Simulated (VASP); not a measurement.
# ZnSnN2 (P3m1) in VASP: notebook

One crystal, ZnSnN2, is run at these levels: PBE, r2SCAN; tasks: relaxation of cell and atoms, single point.

Program: VASP 6.6.1. These are calculated values, not measurements. Logs are shortened: lines on timing, memory, paths and dates and some standing lists are left out, and cuts for length are marked.

**1. The structure**

The structure is trigonal, space group P3m1 (No. 156). Conventional cell: a = 3.267 Å, b = 3.267 Å, c = 5.455 Å, α = 90.00°, β = 90.00°, γ = 120.00°. Zn (site symmetry 3m) has 4 N at 1.95 to 2.18 Å as nearest neighbours. Around Sn (site symmetry 3m) lie 6 N at 2.14 to 2.35 Å. N (site symmetry 3m) is surrounded by 3 Zn at 2.18 Å and 3 Sn at 2.35 Å. N (site symmetry 3m) is surrounded by 1 Zn at 1.95 Å and 3 Sn at 2.14 Å.

The cell was built by a generator and needn't be a form met in nature.

**2. Relaxation of cell and atoms, PBE**

File INCAR:

```
SYSTEM = ZnSnN2
ALGO = Normal
EDIFF = 1E-6
EDIFFG = -0.01
ENCUT = 520
GGA = PE
IBRION = 2
ISIF = 3
ISMEAR = 0
KPAR = 4
LASPH = .True.
LCHARG = .False.
LREAL = .False.
LWAVE = .False.
NELM = 120
NSW = 90
PREC = Accurate
SIGMA = 0.1
```

File KPOINTS:

```
k-points
0
Gamma
  12 12 6
  0 0 0
```

File POSCAR:

```
ZnSnN2
1.0
    3.2667429400      0.0000000000      0.0000000000
   -1.6333714700      2.8290823700      0.0000000000
    0.0000000000      0.0000000000      5.4550000000
Zn Sn N
1 1 2
Direct
    0.0000000000      0.0000000000      0.4164986300
    0.3333333300      0.6666666700      0.9593033900
    0.6666666700      0.3333333300      0.2161319900
    0.0000000000      0.0000000000      0.7741521500
```

Potentials or basis: VASP PAW PBE potentials, release 64 (Zn, Sn_d, N).

On the command line:

```bash
cat potpaw_PBE.64/Zn/POTCAR potpaw_PBE.64/Sn_d/POTCAR potpaw_PBE.64/N/POTCAR > POTCAR
mpirun -np 4 vasp_std > vasp.out
```

OUTCAR:

```text
SYSTEM = ZnSnN2
   EDIFF = 1E-6
   EDIFFG = -0.01
   ENCUT = 520
   GGA = PE
   IBRION = 2
   ISIF = 3
   ISMEAR = 0
   LASPH = .True.
   LREAL = .False.
   NELM = 120
   NSW = 90
   PREC = Accurate

 ion  position               nearest neighbor table
   1  0.000  0.000  0.416-   4 1.95   3 2.18   3 2.18   3 2.18   2 3.13   2 3.13   2 3.13
   2  0.333  0.667  0.959-   4 2.14   4 2.14   4 2.14   3 2.35   3 2.35   3 2.35   1 3.13   1 3.13
                             1 3.13
   3  0.667  0.333  0.216-   1 2.18   1 2.18   1 2.18   2 2.35   2 2.35   2 2.35
   4  0.000  0.000  0.774-   1 1.95   2 2.14   2 2.14   2 2.14

  LATTYP: Found a hexagonal cell.
 ALAT       =     3.2667429400
 C/A-ratio  =     1.6698589697

  Lattice vectors:

 A1 = (   3.2667429400,   0.0000000000,   0.0000000000)
 A2 = (  -1.6333714700,   2.8290823700,   0.0000000000)
 A3 = (   0.0000000000,   0.0000000000,   5.4550000000)

Analysis of symmetry for initial positions (statically):
=====================================================================
 Subroutine PRICEL returns:
 Original cell was already a primitive cell.

 Routine SETGRP: Setting up the symmetry group for a
 hexagonal supercell.

 Subroutine GETGRP returns: Found  6 space group operations
 (whereof  6 operations were pure point group operations)
 out of a pool of 24 trial point group operations.

The static configuration has the point symmetry C_3v.

Analysis of symmetry for dynamics (positions and initial velocities):
=====================================================================
 Subroutine PRICEL returns:
 Original cell was already a primitive cell.

 Routine SETGRP: Setting up the symmetry group for a
 hexagonal supercell.

 Subroutine GETGRP returns: Found  6 space group operations
 (whereof  6 operations were pure point group operations)
 out of a pool of 24 trial point group operations.

The dynamic configuration has the point symmetry C_3v.

 Subroutine INISYM returns: Found  6 space group operations
 (whereof  6 operations are pure point group operations),
 and found     1 'primitive' translations

----------------------------------------------------------------------------------------

                                     Primitive cell

  volume of cell :      50.4145

  direct lattice vectors                    reciprocal lattice vectors
     3.266742940  0.000000000  0.000000000     0.306115301  0.176735752  0.000000000
    -1.633371470  2.829082370  0.000000000     0.000000000  0.353471504  0.000000000
     0.000000000  0.000000000  5.455000000     0.000000000  0.000000000  0.183318057

  length of vectors
     3.266742940  3.266742937  5.455000000     0.353471504  0.353471504  0.183318057

  position of ions in fractional coordinates (direct lattice)
     0.000000000  0.000000000  0.416498630
     0.333333330  0.666666670  0.959303390
     0.666666670  0.333333330  0.216131990
     0.000000000  0.000000000  0.774152150

  ion indices of the primitive-cell ions
   primitive index   ion index
                 1           1
                 2           2
                 3           3
                 4           4

----------------------------------------------------------------------------------------

 KPOINTS: k-points

Automatic generation of k-mesh.
 Grid dimensions read from file:
 generate k-points for:   12   12    6

 Generating k-lattice:

  Cartesian coordinates                     Fractional coordinates (reciprocal lattice)
     0.025509608  0.014727979  0.000000000     0.083333333 -0.000000000  0.000000000
     0.000000000  0.029455959  0.000000000     0.000000000  0.083333333  0.000000000
     0.000000000  0.000000000  0.030553009     0.000000000  0.000000000  0.166666667

  Length of vectors
     0.029455959  0.029455959  0.030553009

  Shift w.r.t. Gamma in fractional coordinates (k-lattice)
     0.000000000  0.000000000  0.000000000

 Subroutine IBZKPT returns following result:
 ===========================================

 Found    100 irreducible k-points:

 Following reciprocal coordinates:
            Coordinates               Weight
  0.000000  0.000000  0.000000      1.000000
  0.083333 -0.000000  0.000000      6.000000
  0.166667 -0.000000  0.000000      6.000000
  0.250000 -0.000000  0.000000      6.000000
  0.333333 -0.000000  0.000000      6.000000
  0.416667 -0.000000  0.000000      6.000000
[... 16 lines left out ...]
  0.166667 -0.000000  0.166667      6.000000
  0.000000  0.166667  0.166667      6.000000
 [... further k-points ...]
   k-points           NKPTS =    100   k-points in BZ     NKDIM =    100   number of bands    NBANDS=     22
   number of dos      NEDOS =    301   number of ions     NIONS =      4
   total plane-waves  NPLWV =  24192
   dimension x,y,z NGX =    24 NGY =   24 NGZ =   42
   dimension x,y,z NGXF=    48 NGYF=   48 NGZF=   84
   ions per type =               1   1   2
   NGX,Y,Z   is equivalent  to a cutoff of  12.21, 12.21, 12.80 a.u.
   NGXF,Y,Z  is equivalent  to a cutoff of  24.43, 24.43, 25.60 a.u.
 SYSTEM =  ZnSnN2
   PREC   = accura    normal or accurate (medium, high low for compatibility)
   ISTART =      0    job   : 0-new  1-cont  2-samecut
   ICHARG =      2    charge: 1-file 2-atom 10-const
   ISPIN  =      1    spin polarized calculation?
   LNONCOLLINEAR =      F non collinear calculations
   LSORBIT =      F    spin-orbit coupling
   LASPH  =      T    aspherical Exc in radial PAW
   ENCUT  =  520.0 eV  38.22 Ry    6.18 a.u.   6.07  6.07 10.14*2*pi/ulx,y,z
   NELM   =    120;   NELMIN=  2; NELMDL= -5     # of ELM steps
   EDIFF  = 0.1E-05   stopping-criterion for ELM
   LREAL  =      F    real-space projection
   EDIFFG = -.1E-01   stopping-criterion for IOM
   NSW    =     90    number of steps for IOM
   IBRION =      2    ionic relax: 0-MD 1-quasi-New 2-CG
   NFREE  =      1    steps in history (QN), initial steepest desc. (CG)
   ISIF   =      3    stress and relaxation
   ISYM   =      2    0-nonsym 1-usesym 2-fastsym
   POTIM  = 0.5000    time-step for ionic-motion
   TEBEG  =    0.0;   TEEND  =   0.0 temperature during run
   PSTRESS=    0.0 pullay stress
   NELECT =      36.0000    total number of electrons
   NUPDOWN=      -1.0000    fix difference up-down
   EMIN   =  10.00;   EMAX   =-10.00  energy-range for DOS
   EFERMI =   0.00;   METHOD = LEGACY
   ISMEAR =     0;   SIGMA  =   0.10  broadening in eV -4-tet -1-fermi 0-gaus
   EFERMI_NEDOS =   21; number of points for ismear=-14 and -15
   IALGO  =     38    algorithm
   IMIX   =      4    mixing-type and parameters
     AMIX     =   0.40;   BMIX     =  1.00
     AMIX_MAG =   1.60;   BMIX_MAG =  1.00
  volume/ion in A,a.u.               =      12.60        85.05
  Fermi-wavevector in a.u.,A,eV,Ry     =   1.463268  2.765176 29.132161  2.141153
  Thomas-Fermi vector in A             =   2.579383
   LORBIT       =      0    0 simple, 1 ext, 2 COOP (PROOUT), +10 PAW based schemes
   GGA     = PE    functional components
   LHFCALC =     F    Hartree Fock is set to
   AEXX    =    0.0000 exact exchange contribution
   IVDW    =     0    specifies the selected vdW correction
   LEPSILON=     F    determine dielectric tensor
   LRPA    =     F    only Hartree local field effects (RPA)
 conjugate gradient relaxation of ions
 non-spin polarized calculation
 Gauss-broadening in eV      SIGMA  =   0.10
  energy-cutoff  :      520.00
  volume of cell :       50.41
 maximum number of plane-waves:      1386
   NGX = 13   NGY = 13   NGZ = 21

--------------------------------------- Ionic step        1  -------------------------------------------

 number of electron      36.0000007 magnetization

 Free energy of the ion-electron system (eV)
  ---------------------------------------------------
  ext. energy  EPLUGINS =         0.00000000
  ---------------------------------------------------
  free energy    TOTEN  =       -20.86497894 eV

  energy without entropy =      -20.86497143  energy(sigma->0) =      -20.86497518

------------------------ aborting loop because EDIFF is reached ----------------------------------------

  FORCE on cell =-STRESS in cart. coord.  units (eV):
  Direction    XX          YY          ZZ          XY          YZ          ZX
  --------------------------------------------------------------------------------------
  -------------------------------------------------------------------------------------
  Total        0.1637006      0.1637006      0.0165792      0.0000000     -0.0000000      0.0000000
  in kB        5.2024207      5.2024207      0.5268871      0.0000000     -0.0000000      0.0000000
  external PRESSURE =       3.6439095 kB  Pullay stress =       0.0000000 kB
[... 289 lines left out ...]
  energy  without entropy=      -20.8656066986  energy(sigma->0) =      -20.86561212

--------------------------------------- Ionic step        9  -------------------------------------------

 number of electron      36.0000008 magnetization

 Free energy of the ion-electron system (eV)
  ---------------------------------------------------
  ext. energy  EPLUGINS =         0.00000000
  ---------------------------------------------------
  free energy    TOTEN  =       -20.86563003 eV

  energy without entropy =      -20.86561949  energy(sigma->0) =      -20.86562476

 E-fermi :   6.2135     XC(G=0): -11.5228

 val. band max:        5.9942100956   @ k =   0.1667  -0.0000   0.1667
 cond. band min:       6.3769595171   @ k =   0.0000   0.0000   0.0000
 fundamental gap:      0.3827494215
 Fermi energy:         6.2135417366

 k-point     1 :       0.0000    0.0000    0.0000
  band No.  band energies     occupation
      1     -14.8303      2.00000
      2     -14.7858      2.00000
      3     -14.7858      2.00000
      4     -14.6513      2.00000
      5     -14.6513      2.00000
      6      -9.8836      2.00000
[... 574 lines left out ...]
      6      -9.4644      2.00000
[... 14 lines left out ...]
     21      11.8290      0.00000
     22      14.1627      0.00000

 [... further k-points ...]
[... 5 lines left out ...]
  --------------------------------------------------------------------------------------
  -------------------------------------------------------------------------------------
  Total        0.0069967      0.0069967      0.0077467     -0.0000000      0.0000000     -0.0000000
  in kB        0.2218910      0.2218910      0.2456737     -0.0000000      0.0000000     -0.0000000
  external PRESSURE =       0.2298186 kB  Pullay stress =       0.0000000 kB
[... 19 lines left out ...]
  FREE ENERGIE OF THE ION-ELECTRON SYSTEM (eV)
  ---------------------------------------------------
  free  energy   TOTEN  =       -20.8656300298 eV

  energy  without entropy=      -20.8656194893  energy(sigma->0) =      -20.86562476

 reached required accuracy - stopping structural energy minimisation
```

Run time: 49 s. Hardware: 4 MPI ranks of Intel Xeon Platinum 8559C (Emerald Rapids), shared host; peak memory 0.25 GiB.

What came out:

```yaml
Free_energy: -20.8656 eV
Relaxed_volume: 12.63 Å³/atom
Relaxed_cell: a = 3.272 Å, b = 3.272 Å, c = 5.449 Å, α = 90.00°, β = 90.00°, γ = 120.00°
Space_group_after_relaxing_to_0.05_Å: P3m1 (No. 156)
Energy_gained_by_relaxing: 0.2 meV/atom
Ionic_steps: 9
Pressure_after_relaxing: 0.0 GPa
Largest_force_after_relaxing: 0.007 eV/Å
Band_gap_on_the_k_mesh: 0.38 eV, indirect (least direct gap 0.61 eV)
```

Forces in eV/Å, atoms in the order of the input:
```
Zn   0.000  0.000  0.005
Sn   0.000  0.000 -0.007
N    0.000  0.000  0.002
N    0.000  0.000 -0.001
```

Step by step:
| step | energy change (eV) | largest force (eV/Å) | pressure (GPa) | volume (Å³) |
| --- | --- | --- | --- | --- |
| 1 | 0.0000 | 0.0818 | 0.36 | 50.41 |
| 2 | -0.0004 | 0.0377 | -0.33 | 50.62 |
| 3 | -0.0004 | 0.0411 | -0.13 | 50.58 |
| 4 | -0.0004 | 0.0383 | -0.22 | 50.59 |
| 5 | -0.0006 | 0.0216 | -0.01 | 50.54 |
| 6 | -0.0006 | 0.0189 | 0.02 | 50.53 |
| 7 | -0.0006 | 0.0181 | -0.02 | 50.53 |
| 8 | -0.0006 | 0.0174 | -0.01 | 50.53 |
| 9 | -0.0007 | 0.0065 | 0.02 | 50.52 |

Final structure:
```
Zn Sn N
1.0
     3.27186    0.00000    0.00000
    -1.63593    2.83351    0.00000
     0.00000    0.00000    5.44938
Zn Sn N
1 1 2
Cartesian
  -1.6359 2.8335 2.2651
  0.0000 1.8890 5.2255
  1.6359 0.9445 1.1853
  -1.6359 2.8335 4.2177
```

Levels at points of the mesh, in eV from the valence-band top:
| k point | band 15 | band 16 | band 17 | band 18 | band 19 | band 20 | band 21 | band 22 |
| --- | --- | --- | --- | --- | --- | --- | --- | --- |
| (0.00, 0.00, 0.00) | -0.78 | -0.44 | -0.22 | -0.22 | 0.38 | 3.84 | 7.11 | 8.77 |
| (0.50, 0.00, 0.00) | -3.31 | -2.81 | -1.69 | -0.19 | 2.64 | 4.56 | 5.81 | 8.28 |
| (0.00, 0.00, 0.50) | -0.90 | -0.90 | -0.04 | -0.04 | 2.67 | 3.45 | 6.34 | 8.41 |
| (0.50, 0.00, 0.50) | -2.18 | -1.90 | -1.35 | -0.94 | 2.21 | 3.83 | 7.07 | 8.28 |

Caveat: spin-orbit coupling is left out, which moves the levels of the heavy elements. A k mesh can miss the band edges.

**3. Relaxation of cell and atoms, PBE**

This run uses another cell than the first one, of 12.63 Å³/atom, 1.002 times its volume.

Edit INCAR of step 2 so:

```diff
@@ -2,4 +2,4 @@
 ALGO = Normal
-EDIFF = 1E-6
-EDIFFG = -0.01
+EDIFF = 1E-7
+EDIFFG = -0.005
 ENCUT = 520
@@ -15,3 +15,4 @@
 NELM = 120
-NSW = 90
+NSW = 60
+POTIM = 0.3
 PREC = Accurate
```

KPOINTS is that of step 2.

File POSCAR:

```
ZnSnN2                                  
1.0
    3.2718581110     -0.0000000000      0.0000000000
   -1.6359290555      2.8335122380     -0.0000000000
   -0.0000000000     -0.0000000000      5.4493807428
  Zn              Sn              N             
     1     1     2
Direct
     0.0000000000000000    1.0000000000000000    0.4156704700940023
     0.3333333300000021    0.6666666699999979    0.9589183992215551
     0.6666666699999979    0.3333333300000021    0.2175123445236442
     0.0000000000000000    1.0000000000000000    0.7739849461608000
```

Potentials or basis: VASP PAW PBE potentials, release 64 (Zn, Sn_d, N).

On the command line:

```bash
cat potpaw_PBE.64/Zn/POTCAR potpaw_PBE.64/Sn_d/POTCAR potpaw_PBE.64/N/POTCAR > POTCAR
mpirun -np 4 vasp_std > vasp.out
```

Wall time 17 s (4 MPI ranks of Intel Xeon Platinum 8559C (Emerald Rapids), shared host); peak memory 0.24 GiB.

It converged, with:

```yaml
Free_energy: -20.8657 eV
Energy_gained_by_relaxing: 0.0 meV/atom
Ionic_steps: 2
Pressure_after_relaxing: 0.0 GPa
Band_gap_on_the_k_mesh: 0.38 eV, indirect (least direct gap 0.61 eV)
```

Final structure:
```
Zn Sn N
1.0
     3.27189    0.00000    0.00000
    -1.63594    2.83354    0.00000
     0.00000    0.00000    5.44941
Zn Sn N
1 1 2
Direct
  0.00000 0.00000 0.41570
  0.33333 0.66667 0.95889
  0.66667 0.33333 0.21752
  0.00000 0.00000 0.77398
```

Levels at points of the mesh, in eV from the valence-band top:
```csv
k point,band 15,band 16,band 17,band 18,band 19,band 20,band 21,band 22
"(0.00, 0.00, 0.00)",-0.78,-0.44,-0.22,-0.22,0.38,3.84,7.11,8.77
"(0.50, 0.00, 0.00)",-3.31,-2.81,-1.69,-0.19,2.64,4.56,5.81,8.28
"(0.00, 0.00, 0.50)",-0.91,-0.91,-0.04,-0.04,2.67,3.45,6.34,8.41
"(0.50, 0.00, 0.50)",-2.18,-1.90,-1.35,-0.94,2.21,3.83,7.07,8.28
```

Caveat: spin-orbit coupling is left out, which moves the levels of the heavy elements. A k mesh can miss the band edges.

(Part 1 of 2 ends here.)
